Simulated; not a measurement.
A generator proposed this cell of PSBr2.

```cif
data_structure
_symmetry_space_group_name_H-M 'P6_3/mmc'
_symmetry_Int_Tables_number 194
_cell_length_a 3.9651
_cell_length_b 3.9651
_cell_length_c 16.2814
_cell_angle_alpha 90.000
_cell_angle_beta 90.000
_cell_angle_gamma 120.000
_cell_volume 221.68
loop_
_atom_site_label
_atom_site_type_symbol
_atom_site_symmetry_multiplicity
_atom_site_Wyckoff_symbol
_atom_site_fract_x
_atom_site_fract_y
_atom_site_fract_z
_atom_site_occupancy
P1 P 2 c 0.66667 0.33333 0.75000 1
S1 S 2 a 0.00000 0.00000 0.50000 1
Br1 Br 4 f 0.33333 0.66667 0.41806 1
```

The calculation used DFT PBE+D3(BJ), scalar-relativistic, plane waves, PAW. Settings: cutoff 420 eV, Γ-centred mesh 6×6×1 on the computed 8-atom cell, Gaussian smearing of 0.10 eV; no spin polarisation.

Energies over the elements count from the elements' standard structures at the same level, with no fitted energy shifts. The references include black phosphorus and crystalline Br.

**Question.** Estimate its pressure, forces and energy as it stands.

**Answer.** The pressure is 1.0 GPa (the mean over three directions, positive in compression), the largest force is 2.06 eV/Å, and the energy is +1.11 eV/atom against the elements. The shortest distance is 2.65 Å.

**Question.** Is it a good guess?

**Answer.** A rough one: relaxing gains about 0.40 eV/atom (the start's value is from the coarse mesh, so the gain is rough) in 28 ionic steps and ends at +0.71 eV/atom on the finer mesh. The symmetry stays P6_3/mmc (No. 194). The volume per atom shrinks by 20.9 %, from 27.7 to 21.9 Å³. The shortest distance goes from 2.65 Å (S–Br) to 2.47 Å (P–Br). The ratio c/a of the conventional cell changes by a factor of 1.84. Conventional cell: a = 2.994 Å, c = 22.597 Å. Around P lie 2 Br at 2.47 Å and 6 P at 2.99 Å; S has 6 S at 2.99 Å and 6 Br at 3.62 Å (long against covalent radii, as for large ions); Br has 1 P at 2.47 Å, 6 Br at 2.99 Å and 3 S at 3.62 Å.

The last run used a 12×12×2 mesh (in the run's order of axes) for its 8-atom cell and Gaussian smearing of 0.10 eV. The cell is a metal run without spin; a magnetic state may lie lower. The relaxation can't lower the symmetry of the start, and the grade says only how near the guess is to its own end. A structure relaxed within its symmetry needn't be a true minimum. Another cell of PSBr2 relaxed alike, in P4/nmm, lies 0.57 eV/atom lower, so this cell isn't the stable form at this level.

Wall time of the runs with 8 atoms in the input, where recorded: PBE+D3(BJ) single point, 3.7 s; PBE+D3(BJ) cell relaxation (3 runs), 86 s to 2.8 min each. They ran on one thread of Intel Xeon at 2.7 GHz. Launch command: `dft run input.yaml --threads 1 --pin off --max-ram 2560MiB --backend cpu --events-out ev --progress --plain --runs-dir out`. The times give a sense of scale, and aren't a controlled comparison. The hosts were shared, so the times are rough. The program was a development build.
